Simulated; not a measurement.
**AlN (F-43m): modes against uniaxial strain along [001]**

Wanted: the shifts of the zone-centre modes of AlN (F-43m) with strain.

Main program and level: unnamed code; DFT LDA, scalar-relativistic, plane waves, PAW; PAW set soft_1.

### Step 1. The starting structure

Symmetry: F-43m, No. 216, cubic system. The conventional cell has a = 4.368 Å, b = 4.368 Å, c = 4.368 Å, α = 90.00°, β = 90.00°, γ = 90.00°. Nearest to N lie 4 Al at 1.89 Å. Al has 4 N at 1.89 Å nearest. Farther neighbours and most contacts between anions are not listed.

### Step 2. Bringing the structure to rest

Harmonic phonons are second derivatives at a point where the forces vanish, and they are wanted at zero stress, so atoms and cell are relaxed first.

Contents of input.yaml:

```yaml
crystal:
  lattice:
    - [0.0, 2.1839935596, 2.1839935596]
    - [2.1839935596, 0.0, 2.1839935596]
    - [2.1839935596, 2.1839935596, 0.0]
  atoms:
    - { symbol: "N", position: [0.25, 0.25, 0.25] }
    - { symbol: Al, position: [0.0, 0.0, 0.0] }
kpoints:
  mp_grid: { grid: [10, 10, 10] }
hamiltonian:
  xc: lda
  pseudopotentials: { kind: paw, paw: { folder: soft_1 }, xc_functional: pbe }
scf:
  occupations: { method: gaussian, width: 0.02 }
output:
  forces: true
  stress: true
  eigenvalues: true
  write_density: true
  write_potential: true
  elf: true
  volumetric_format: npy
relax:
  adjacent_minimum: "off"
  f_tol: 0.005
  max_steps: 80
  cell: { stress_tol: 0.05 }
```

Launch:

```bash
$ dft run input.yaml --threads 4 --pin off --max-ram 10240MiB --backend cpu --events-out ev --progress --plain --runs-dir out
```

Numbers of over 12 decimals in the logs are rounded to 6 here.

The program printed:

```text
Engine: dft, aarch64-unknown-linux-gnu
Pseudopotentials: kind: paw
Pseudopotential: N, paw, valence charge 5, recommended cutoff 420 eV (normal), soft_1/N.paw
Pseudopotential: Al, paw, valence charge 3, recommended cutoff 420 eV (normal), soft_1/Al.paw
Functional definition: SPW92
  exchange = slater_x
  correlation = pw_c
Crystal: 2 atoms, lattice volume = 20.835 Å³
Basis set: ecut = 420 eV, 411 PW (Γ)
Bands: 8, of which v1, the nominal top of the filled ones, is band 4 counted from 1 (3 counted from 0)
Symmetry: 24 space group operations
Space group: F-43m (ITA 216), of the structure as read, at distance tolerance 2.8e-5 Å
k-points: 47 of 1000 (time reversal used)
Non-local potential: N, projectors of the file, l = 0: 2, l = 1: 2, l = 2: 1
Non-local potential: Al, projectors of the file, l = 0: 2, l = 1: 2, l = 2: 1
PAW form: soft (Blöchl's): semilocal exchange-correlation on the pseudo side does not see the compensation charge
PAW frozen core: N, regenerated for the run's functional, and the local potential with it (the file was generated under x = pbe(κ = 0.804, μ = 0.219515), c = pbe(β = 0.066725))
PAW frozen core: Al, regenerated for the run's functional, and the local potential with it (the file was generated under x = pbe(κ = 0.804, μ = 0.219515), c = pbe(β = 0.066725))
PAW one-centre angular grid: N, 110 points (default); XC on 64 Gauss nodes
PAW one-centre angular grid: Al, 110 points (default); XC on 64 Gauss nodes
Initial density: superposition of atomic densities (chi_scale 0.1, normalization cell, long waves kept (reshape's long-wave potential 0.00 eV rms))
Initial wavefunctions: pseudopotential atomic-orbital guess
Functional: x = slater, c = lda
SCF iter   1: F=—  HF=-891.283016 eV  |F-HF|=—  |Δ(HF+E_count)|=         —  Δρ=1.34e-1  dr2=4.56e0  ethr=3.10e-3  ⟨swp⟩=4.6  Hψ=2749  notcnv=0
preconditioner: auto → none  [insulator: Δε(μ)=5.576 eV  Ē_g=16.419 eV  σ=0.020 eV  W_gap=1.00  n_scr=0 (ndim 8)  ℏωp=23.0 eV  f_vac=0.000  D(μ)=0.00/eV (n_scr^D=0)  ε∞_Penn≈3.0]
SCF iter   2: F=—  HF=-890.059087 eV  |F-HF|=—  |Δ(HF+E_count)|=    1.22e0  Δρ=7.75e-2  dr2=7.73e-1  ethr=3.10e-3  ⟨swp⟩=3.0  Hψ=1257  notcnv=0
SCF iter   3: F=—  HF=-889.827002 eV  |F-HF|=—  |Δ(HF+E_count)|=   2.32e-1  Δρ=2.20e-2  dr2=5.21e-2  ethr=3.10e-3  ⟨swp⟩=2.4  Hψ=907  notcnv=0
SCF iter   4: F=—  HF=-889.807047 eV  |F-HF|=—  |Δ(HF+E_count)|=   2.00e-2  Δρ=1.00e-3  dr2=7.65e-5  ethr=6.51e-4  ⟨swp⟩=2.0  Hψ=619  notcnv=0
SCF iter   5: F=—  HF=-889.807007 eV  |F-HF|=—  |Δ(HF+E_count)|=   4.02e-5  Δρ=2.82e-4  dr2=5.58e-6  ethr=9.56e-7  ⟨swp⟩=2.0  Hψ=556  notcnv=0
SCF iter   6: F=-889.807003 eV  HF=-889.807003 eV  |F-HF|=3.82e-8  |Δ(HF+E_count)|=   3.43e-6  Δρ=2.78e-5  dr2=7.66e-8  ethr=1.25e-9  ⟨swp⟩=5.2  Hψ=1925  notcnv=0
SCF 1 converged in 6 iterations: F = -889.807003 eV  dr2 = 7.66e-8
  greatest PAW one-centre occupation: 0.782 electrons in one spin orbital (limit 2), on the N atom at site 0 (counted from 0), in its partial waves of l = 0
relax step   1: F+E_penalty+E_count = -889.80700307 eV  Δ(F+E_penalty+E_count) = +0.000e0 eV  max|allowed force component| = 2.313e-16 eV/Å  Δτ_max = 0.0000 Å  P = -3.622 GPa  Ω = 20.835 Å³  (6 SCF iters, dr2 threshold 1.00e-7 eV, accepted)
Crystal: 2 atoms, lattice volume = 20.652 Å³
Initial density: handed on by an earlier stage of this run
Initial wavefunctions: those handed on with the density
iter 1 solved again at ethr=1.27e-5 eV; its pass at ethr=3.10e-3 eV (dr2=1.01e-3 eV) is discarded
SCF iter   1: F=—  HF=-889.810876 eV  |F-HF|=—  |Δ(HF+E_count)|=         —  Δρ=2.08e-3  dr2=1.02e-3  ethr=1.27e-5  ⟨swp⟩=1.0  Hψ=3045  notcnv=0
preconditioner: auto → none  [insulator: Δε(μ)=3.278 eV  Ē_g=15.313 eV  σ=0.020 eV  W_gap=1.00  n_scr=0 (ndim 8)  ℏωp=23.1 eV  f_vac=0.000  D(μ)=0.00/eV (n_scr^D=0)  ε∞_Penn≈3.3]
SCF iter   2: F=—  HF=-889.810605 eV  |F-HF|=—  |Δ(HF+E_count)|=   2.70e-4  Δρ=1.03e-3  dr2=1.56e-4  ethr=1.27e-5  ⟨swp⟩=2.2  Hψ=708  notcnv=0
SCF iter   3: F=—  HF=-889.810553 eV  |F-HF|=—  |Δ(HF+E_count)|=   5.20e-5  Δρ=1.91e-4  dr2=5.20e-6  ethr=1.96e-6  ⟨swp⟩=2.5  Hψ=541  notcnv=0
SCF iter   4: F=-889.810550 eV  HF=-889.810550 eV  |F-HF|=4.84e-9  |Δ(HF+E_count)|=   3.66e-6  Δρ=1.30e-5  dr2=1.68e-8  ethr=2.50e-9  ⟨swp⟩=5.3  Hψ=1956  notcnv=0
SCF 2 converged in 4 iterations: F = -889.810550 eV  dr2 = 1.68e-8
relax step   2: F+E_penalty+E_count = -889.81054970 eV  Δ(F+E_penalty+E_count) = -3.547e-3 eV  max|allowed force component| = 1.411e-16 eV/Å  Δτ_max = 0.0000 Å  P = -1.825 GPa  Ω = 20.652 Å³  energy of the carried Pulay correction = +4.296e-4 eV  (4 SCF iters, dr2 threshold 2.00e-7 eV, accepted)
Crystal: 2 atoms, lattice volume = 20.469 Å³
iter 1 solved again at ethr=1.31e-5 eV; its pass at ethr=3.10e-3 eV (dr2=1.05e-3 eV) is discarded
SCF iter   1: F=—  HF=-889.812339 eV  |F-HF|=—  |Δ(HF+E_count)|=         —  Δρ=2.13e-3  dr2=1.06e-3  ethr=1.31e-5  ⟨swp⟩=1.0  Hψ=3044  notcnv=0
preconditioner: auto → none  [insulator: Δε(μ)=3.282 eV  Ē_g=15.400 eV  σ=0.020 eV  W_gap=1.00  n_scr=0 (ndim 8)  ℏωp=23.2 eV  f_vac=0.000  D(μ)=0.00/eV (n_scr^D=0)  ε∞_Penn≈3.3]
SCF iter   2: F=—  HF=-889.812058 eV  |F-HF|=—  |Δ(HF+E_count)|=   2.81e-4  Δρ=1.03e-3  dr2=1.57e-4  ethr=1.31e-5  ⟨swp⟩=2.2  Hψ=709  notcnv=0
SCF iter   3: F=—  HF=-889.812006 eV  |F-HF|=—  |Δ(HF+E_count)|=   5.15e-5  Δρ=1.91e-4  dr2=5.13e-6  ethr=1.96e-6  ⟨swp⟩=2.5  Hψ=541  notcnv=0
SCF iter   4: F=-889.812002 eV  HF=-889.812002 eV  |F-HF|=4.49e-9  |Δ(HF+E_count)|=   3.74e-6  Δρ=1.31e-5  dr2=1.67e-8  ethr=2.50e-9  ⟨swp⟩=5.3  Hψ=1960  notcnv=0
SCF 3 converged in 4 iterations: F = -889.812002 eV  dr2 = 1.67e-8
  greatest PAW one-centre occupation: 0.783 electrons in one spin orbital (limit 2), on the N atom at site 0 (counted from 0), in its partial waves of l = 0
relax step   3: F+E_penalty+E_count = -889.81200247 eV  Δ(F+E_penalty+E_count) = -1.453e-3 eV  max|allowed force component| = 1.342e-16 eV/Å  Δτ_max = 0.0000 Å  P = +0.046 GPa  Ω = 20.469 Å³  energy of the carried Pulay correction = +8.618e-4 eV  (4 SCF iters, dr2 threshold 2.00e-7 eV, accepted)
Initial wavefunctions: pseudopotential atomic-orbital guess (no wavefunctions were taken with the density)
iter 1 solved again at ethr=5.11e-8 eV; its pass at ethr=3.10e-3 eV (dr2=4.09e-6 eV) is discarded
SCF iter   1: F=—  HF=-889.811238 eV  |F-HF|=—  |Δ(HF+E_count)|=         —  Δρ=9.01e-5  dr2=2.61e-7  ethr=5.11e-8  ⟨swp⟩=2.8  Hψ=3879  notcnv=0
preconditioner: auto → none  [insulator: Δε(μ)=3.249 eV  Ē_g=15.384 eV  σ=0.020 eV  W_gap=1.00  n_scr=0 (ndim 8)  ℏωp=23.2 eV  f_vac=0.000  D(μ)=0.00/eV (n_scr^D=0)  ε∞_Penn≈3.3]
SCF iter   2: F=—  HF=-889.811238 eV  |F-HF|=—  |Δ(HF+E_count)|=   7.38e-7  Δρ=4.23e-5  dr2=7.38e-8  ethr=3.27e-9  ⟨swp⟩=2.6  Hψ=544  notcnv=0
SCF iter   3: F=—  HF=-889.811238 eV  |F-HF|=—  |Δ(HF+E_count)|=   1.67e-8  Δρ=1.74e-5  dr2=1.33e-8  ethr=9.22e-10  ⟨swp⟩=2.1  Hψ=522  notcnv=0
SCF iter   4: F=—  HF=-889.811238 eV  |F-HF|=—  |Δ(HF+E_count)|=   1.31e-9  Δρ=1.19e-6  dr2=6.41e-11  ethr=1.67e-10  ⟨swp⟩=2.7  Hψ=554  notcnv=0
SCF iter   5: F=-889.811238 eV  HF=-889.811238 eV  |F-HF|=0.00e0  |Δ(HF+E_count)|=  2.46e-11  Δρ=2.05e-8  dr2=4.12e-14  ethr=1.00e-12  ⟨swp⟩=4.6  Hψ=1172  notcnv=0
SCF 4 converged in 5 iterations: F = -889.811238 eV  dr2 = 4.12e-14
relax step   4: F+E_penalty+E_count = -889.81123831 eV  Δ(F+E_penalty+E_count) = +7.642e-4 eV  max|allowed force component| = 1.365e-16 eV/Å  Δτ_max = 0.0000 Å  P = -0.030 GPa  Ω = 20.469 Å³  stress off target by 3.00e-2 GPa  SCF on the basis re-selected at this cell (its energy is not comparable with the rows above)  (5 SCF iters)
basis re-selected at this cell: Δ(F+E_penalty+E_count) = +7.642e-4 eV, ΔP = -0.076 GPa vs the last step (what re-selecting the basis moved, of the pressure what is left beyond the Pulay correction that the steps carried, after the strain that the cell walked since its last selection, with what the two solves' SCF thresholds leave and, on support functions, any second-order correction that the steps lacked; it is no m [...]
SCF converged after 5 iterations
Free energy (F): -889.811238 eV
Harris-Foulkes:  -889.811238 eV  (|F-HF|=0.00e0)
Internal energy: -889.811238 eV  (E = F + TS)
E sigma→0 (E₀):  -889.811238 eV
Fermi energy:    8.478880 eV
--- Per-component energies (eV) ---
  E_band       = 14.515823
  E_kinetic    = 156.772690
  E_local      = -208.064101  (includes V_loc(G=0)·N_el)
  E_nonlocal   = 46.757489
  E_hartree    = 75.724075
  E_xc         = -98.120220
  E_vxc        = -106.821847  (∫ρ·V_xc dr)
  E_paw        = -564.659863  (= ΣΔE_a)
  E_vpaw       = -25.577448  (= ΣTr[D̂ρ^β])
  E_aug_tail   = 0.000892  (compensation charges beyond the density's cutoff)
  E_ewald      = -298.357962
  E_core_change = 0.135761  (= ΣΔE_core)
  E_smearing   = -0.000000  (= −TS)
  E_closure    = -0.000000  (closes the sum)
  Σ components = -889.811238   (vs F -889.811238, Δ=0.00e0)
--- Forces (eV/Å), atoms counted from 1 ---
  atom   1  N      0.00000000     0.00000000     0.00000000
  atom   2  Al     0.00000000    -0.00000000    -0.00000000
  max |Σ_I F_I| component: 7.86e-17 eV/Å
--- Stress (GPa, compression-positive) ---
       -0.030010       0.000000       0.000000
        0.000000      -0.030010       0.000000
        0.000000       0.000000      -0.030010
  P = ⅓ Tr σ = -0.0300 GPa (-0.300 kbar)
--- Band table (eV; the first three rows and the last of 47) ---
  k-point 0: bands = ["-8.0597", "6.8541", "6.8541", "6.8541", "11.2398", "19.3829", "19.3829", "19.3829"]
  k-point 1: bands = ["-7.9074", "6.0497", "6.8021", "6.8021", "11.8803", "19.0001", "19.5163", "19.5163"]
  k-point 2: bands = ["-7.4729", "4.4316", "6.6725", "6.6725", "12.9745", "18.2132", "19.4350", "19.4350"]
  k-point 46: bands = ["-5.1632", "2.7055", "3.6905", "4.1736", "12.5314", "17.6548", "19.2552", "19.5180"]
--- Relaxed structure (3 steps of the walk, 3 accepted, 1 SCFs on fresh bases) ---
  F+E_penalty+E_count = -889.81123831 eV   max|allowed force component| = 1.365e-16 eV/Å   (the final SCF, on the basis selected at the relaxed cell)
  cell:  # Å, volume = 20.4692 Å³
    - [0, 2.171151, 2.171151]
    - [2.171151, 0, 2.171151]
    - [2.171151, 2.171151, 0]
  atoms:
    - { symbol: N, position: [0.25, 0.25, 0.25] }
    - { symbol: Al, position: [0, 0, 0] }
```

The job ended after 1.2 s (4 threads of Arm Neoverse V2, shared host; peak memory 0.27 GiB; 4 s of CPU time).

Relaxation path:

| step | energy less that of the first step (eV) | largest force component (eV/Å) | pressure (GPa) | volume (Å³) |
| --- | --- | --- | --- | --- |
| 1 | 0.0000 | 0.0000 | -3.62 | 20.83 |
| 2 | -0.0035 | 0.0000 | -1.82 | 20.65 |
| 3 | -0.0050 | 0.0000 | 0.05 | 20.47 |
| 4* | -0.0042 | 0.0000 | -0.03 | 20.47 |

Relaxation steps marked * repeat the geometry before them on a plane-wave basis chosen anew for their cell, so energy and pressure can jump there.

Forces are held to the 24 operations that the run works with; a distortion that breaks them can't arise in this run.

| conventional cell, symmetrised | before | after | change |
| --- | --- | --- | --- |
| a (Å) | 4.368 | 4.342 | -0.6 % |
| b (Å) | 4.368 | 4.342 | -0.6 % |
| c (Å) | 4.368 | 4.342 | -0.6 % |
| volume (Å³/atom) | 10.42 | 10.23 | -1.8 % |

The relaxed structure:

```
N Al
1.0
     0.00000    2.17115    2.17115
     2.17115    0.00000    2.17115
     2.17115    2.17115    0.00000
N Al
1 1
Direct
  0.25000 0.25000 0.25000
  0.00000 0.00000 0.00000
```

Numbers from this step:

- pressure: -0.03001 GPa
- gap on the k-mesh: 3.250 eV
- volume per atom: 10.23 Å³

ELF in the ac plane of a cell with a along [110], b along [-110] and c along [001] of the cube at fractional y = 0.000, with atoms of N and Al within 0.2 Å of it. It is the smooth field of the valence electrons, not physical close to the nuclei.

Values, 7 rows by 16 columns, each cell a mean:
```
0.08 0.46 0.81 0.80 0.77 0.82 0.66 0.18 0.08 0.46 0.81 0.80 0.77 0.82 0.66 0.18
0.23 0.66 0.81 0.50 0.32 0.75 0.78 0.39 0.23 0.66 0.81 0.50 0.32 0.75 0.78 0.39
0.10 0.37 0.68 0.73 0.70 0.73 0.53 0.18 0.10 0.37 0.68 0.73 0.70 0.73 0.53 0.18
0.03 0.08 0.26 0.48 0.53 0.36 0.14 0.05 0.03 0.08 0.26 0.48 0.53 0.36 0.14 0.05
0.11 0.10 0.08 0.09 0.10 0.08 0.09 0.10 0.11 0.10 0.08 0.09 0.10 0.08 0.09 0.10
0.14 0.14 0.12 0.08 0.08 0.10 0.14 0.14 0.14 0.14 0.12 0.08 0.08 0.10 0.14 0.14
0.08 0.06 0.28 0.40 0.41 0.36 0.14 0.04 0.08 0.06 0.28 0.40 0.41 0.36 0.14 0.04
```
Columns run along a (6.1 Å), rows up along c (4.3 Å), edges of the conventional cell, whose origin can differ from the input's. Atoms in or near the plane, at fractional coordinates: N at (0.75, 0.75), N at (0.25, 0.75), Al at (0.50, 0.00), Al at (0.00, 0.00).

Valence density in the ac plane of a cell with a along [110], b along [-110] and c along [001] of the cube at fractional y = 0.000, with atoms of N and Al within 0.2 Å of it. It is the smooth field of the valence electrons, not physical close to the nuclei.

Values in e/Å³, 7 rows by 16 columns, each cell a mean:
```
0.1 0.3 0.7 1.2 1.4 0.9 0.4 0.2 0.1 0.3 0.7 1.2 1.4 0.9 0.4 0.2
0.2 0.4 1.4 3.1 3.4 2.2 0.7 0.3 0.2 0.4 1.4 3.1 3.4 2.2 0.7 0.3
0.1 0.2 0.7 1.7 2.0 1.1 0.3 0.1 0.1 0.2 0.7 1.7 2.0 1.1 0.3 0.1
0.1 0.1 0.2 0.3 0.3 0.2 0.1 0.1 0.1 0.1 0.2 0.3 0.3 0.2 0.1 0.1
0.1 0.1 0.1 0.1 0.1 0.1 0.1 0.1 0.1 0.1 0.1 0.1 0.1 0.1 0.1 0.1
0.2 0.1 0.1 0.1 0.1 0.1 0.1 0.2 0.2 0.1 0.1 0.1 0.1 0.1 0.1 0.2
0.1 0.1 0.2 0.2 0.2 0.2 0.1 0.1 0.1 0.1 0.2 0.2 0.2 0.2 0.1 0.1
```
Columns run along a (6.1 Å), rows up along c (4.3 Å), edges of the conventional cell, whose origin can differ from the input's. Atoms in or near the plane, at fractional coordinates: N at (0.75, 0.75), N at (0.25, 0.75), Al at (0.50, 0.00), Al at (0.00, 0.00).

Electrostatic potential energy in the ac plane of a cell with a along [110], b along [-110] and c along [001] of the cube at fractional y = 0.000, with atoms of N and Al within 0.2 Å of it. With pseudopotentials it is smooth inside the atoms' cores, unlike the true potential.

Values in eV, 7 rows by 16 columns, each cell a mean:
```
  4  -4  -2  -4  -6  -1  -5   1   4  -4  -2  -4  -6  -1  -5   1
  2   4  -7 -35 -38 -20   4   3   2   4  -7 -35 -38 -20   4   3
 11  11   5 -12 -16  -2  10  11  11  11   5 -12 -16  -2  10  11
 12  12  11  10   9  10  11  12  12  12  11  10   9  10  11  12
 10  10  10  10  10  10  10  10  10  10  10  10  10  10  10  10
 -2   0   6   9   9   8   3  -2  -2   0   6   9   9   8   3  -2
  9  -3  -2   8   9   3  -6   5   9  -3  -2   8   9   3  -6   5
```
Columns run along a (6.1 Å; values clipped at the 3rd and 97th percentile), rows up along c (4.3 Å), edges of the conventional cell, whose origin can differ from the input's. Atoms in or near the plane, at fractional coordinates: N at (0.75, 0.75), N at (0.25, 0.75), Al at (0.50, 0.00), Al at (0.00, 0.00).

In this step the volume went from 10.42 to 10.23 Å³/atom.

### Step 3. Tight relaxation

Phonons need small forces and stress, so the relaxation is finished with tight tolerances on 12×12×12 k points.

Contents of input.yaml:

```yaml
crystal:
  lattice:
    - [0.0, 2.1711512255, 2.1711512255]
    - [2.1711512255, 0.0, 2.1711512255]
    - [2.1711512255, 2.1711512255, 0.0]
  atoms:
    - { symbol: "N", position: [0.25, 0.25, 0.25] }
    - { symbol: Al, position: [0.0, 0.0, 0.0] }
kpoints:
  mp_grid: { grid: [12, 12, 12] }
hamiltonian:
  xc: lda
  pseudopotentials: { kind: paw, paw: { folder: soft_1 }, xc_functional: pbe }
scf:
  occupations: { method: fixed }
output:
  forces: true
  stress: true
  eigenvalues: true
relax:
  adjacent_minimum: "off"
  f_tol: 0.001
  max_steps: 60
  cell: { stress_tol: 0.01 }
```

The program printed:

```text
[...]
Crystal: 2 atoms, lattice volume = 20.469 Å³
Basis set: ecut = 420 eV, 411 PW (Γ)
Bands: 8, of which v1, the nominal top of the filled ones, is band 4 counted from 1 (3 counted from 0)
Symmetry: 24 space group operations
[...]
k-points: 72 of 1728 (time reversal used)
[...]
P = ⅓ Tr σ = 0.0009 GPa (0.009 kbar)
--- Band table (eV; the first three rows and the last of 72) ---
[...]
--- Relaxed structure (3 steps of the walk, 3 accepted, 1 SCFs on fresh bases) ---
[...]
cell:  # Å, volume = 20.4662 Å³
    - [0, 2.171045, 2.171045]
    - [2.171045, 0, 2.171045]
    - [2.171045, 2.171045, 0]
  atoms:
    - { symbol: N, position: [0.250000, 0.250000, 0.250000] }
    - { symbol: Al, position: [0, 0, 0] }
[key lines of the parts left out:]
SCF converged after 4 iterations
Free energy (F): -889.811233 eV
Fermi energy:    6.855613 eV
```

The job ended after 1.5 s (4 threads; peak memory 0.28 GiB).

Little changed from the start: no atom moved by 0.005 Å and no cell edge by 0.1 %.

This step gave:

```
pressure : 8.81e-4 GPa
```

The forces vanish by symmetry and the pressure is 0.001 GPa, within the tolerances set. The cell now holds 10.23 Å³/atom.

[end of part 1 of 3]

[Logs are printed without paths, hosts, clocks, repeated set-up lines and the standing remarks that a program may print on its own settings, such as how far it seeks lower states.]

[Hosts, paths, dates, database ids (printed as entryN), source tags and the programs' standing remarks are cut or masked in the printed files.]
